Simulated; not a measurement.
# Competing defect configurations in cubic perovskite LaGaO3, charge 0

Calculated with an electronic-structure code (density functional theory, PAW, plane waves); no spin–orbit coupling unless a column names it. Supercell La8LiGa7O23, charge 0, a = 7.729 Å, b = 7.729 Å, c = 7.729 Å, α = 90.00°, β = 90.00°, γ = 90.00°, the single k point (¼, ¼, ¼) without its symmetry partners. All starts hold the same atoms, so total energies compare directly. Each was relaxed with PBEsol in a fixed cell; other functionals are single points on PBEsol atoms.

Starts (places in fractions of the cell):
- start 1: Li started on a Ga site and an O vacancy, 1.93 Å apart on the ideal sites at (0.250, 0.250, 0.250; 0.250, 0.250, 0.000)
- start 2: Li started on a Ga site and an O vacancy, 5.80 Å apart on the ideal sites at (0.250, 0.250, 0.250; 0.750, 0.750, 0.000)
- start 3: Li started on a Ga site and an O vacancy, 4.32 Å apart on the ideal sites at (0.250, 0.250, 0.250; 0.250, 0.750, 0.000)

Task: Which start is likely to end lowest, and by about how much?

Result: PBEsol: start 1, by 0.11 eV over the next; HSE06: start 1, by 0.14 eV over the next.

```tsv
start	PBEsol energy above the lowest (eV)	HSE06 energy above the lowest (eV)	moment (μB; PBEsol, HSE06)	nearest atoms at the end (Å)
start 1	0.00	0.00	0 (no spin)	O 1.83, O 1.97, O 1.99, O 2.03
start 2	0.11	0.14	0 (no spin)	O 2.00, O 2.02, O 2.02, O 2.02
start 3	0.32	0.35	0 (no spin)	O 1.99, O 2.01, O 2.01, O 2.06
```

The functionals agree on the lowest. By HSE06 the Boltzmann weight of the second against the lowest is about 0.2 at 1000 K, before site counts and vibrations. By HSE06, against the pair started farthest apart (start 2), the nearest (start 1) lies 0.14 eV lower; the far pair isn't yet free of its partner and images.

Nearest atoms count from the first placed atom, else from the first vacant site. Each end is a point of small forces, not tested as a minimum, and a lower structure may exist that no start reached. The ideal cubic host may itself distort, and open points of one kind can be equal by symmetry.

Wall time of the runs with 39 atoms in the input: PBEsol relaxation (3 runs), 21 to 38 s each; HSE06 single point (3 runs), 50 s to 1.8 min each. They ran on 8 threads of Arm Neoverse V2 or Intel Xeon 6975P-C. Launch command: `dft run in.yaml --threads 8 --pin off --max-ram 13300MiB --runs-dir r --events-out ev --progress --plain`. The times give a sense of scale, and aren't a controlled comparison. The machines were shared, so the times are rough. The program was a development build.
